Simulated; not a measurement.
**Relaxing an invented BW structure**

Method: DFT PBE+D3(BJ), scalar-relativistic, plane waves, PAW. Cutoff 420 eV, Gaussian smearing, Γ-centred meshes. In-plane cell and atoms relax first on a coarse mesh and then on a finer one. In metals the finer mesh still leaves noise of several meV/atom or more. The steps can't lower the symmetry of their start. No spin polarisation.

The cell of BW is invented: sheets of the CdGe type as a bilayer (elements of the layers in order: BW (CdGe type), BW (CdGe type)). A sheet's type names the database crystal that the layer was cut from. Lengths were set from tabulated atomic sizes, so they are only a guess.

Only a and b repeat, and vacuum parts the sheet from its images along c.

```xyz
4
Lattice="4.3805 0.0000 0.0000 -2.1902 3.7936 0.0000 0.0000 0.0000 18.0000" Properties=species:S:1:pos:R:3 pbc="T T F"
B     0.0000    0.0000    7.1100
B     0.0000    0.0000   10.8900
W     0.0000    2.5291    7.1100
W     0.0000    2.5291   10.8900
```

Energies over the elements count from the elements' standard structures at the same level, with no fitted energy shifts.

Question: What does it relax into?

Answer: The symmetry stays p-6m2 (No. 78). The area per atom shrinks by 28.5 %, from 4.2 to 3.0 Å². The shortest distance goes from 2.53 Å (B–W) to 2.13 Å (B–B). The energy falls by about 2.4 eV/atom (the start's value is from the coarse mesh). The program sets the height of the box itself, so the height of the cell differs between start and end. In-plane cell: a = 3.703 Å, b = 3.703 Å, γ = 120.0°, thickness 2.30 Å between the outermost nuclei. B at height 0.08 Å has 1 B at 2.13 Å and 3 W at 2.14 Å; W at height 0.00 Å has 3 B at 2.14 Å and 1 W at 2.30 Å.

```
B W
1.0
     3.70326    0.00000    0.00000
    -1.85163    3.20712    0.00000
     0.00000    0.00000   31.36000
B W
2 2
Direct
  0.00000 0.00000 0.25301
  0.00000 0.00000 0.32097
  0.33333 0.66667 0.25033
  0.33333 0.66667 0.32365
```

Question: How does it come out in energy, and is it a metal?

Answer:

- Formation energy: +1.78 eV/atom
- Gap on the 12×12×1 mesh of the 4-atom cell: 0 eV (a metal)

It can't be a ground state, since the elements alone are lower.

The last run used Gaussian smearing of 0.10 eV. Spin–orbit coupling, which can matter for W, is left out. A structure relaxed within its symmetry needn't be a true minimum.

Wall time of the runs with 4 atoms in the input, where recorded: PBE+D3(BJ) single point, 15 s; PBE+D3(BJ) cell relaxation (2 runs), 4 to 6.5 min each. They ran on one thread of Intel Xeon at 2.5 GHz (Skylake/Cascade Lake). Launch command: `dft run input.yaml --threads 1 --pin off --max-ram 2560MiB --backend cpu --events-out ev --progress --plain --runs-dir out`. Each time covers all that its run computed. The hosts were shared with other jobs. The program was a development build.
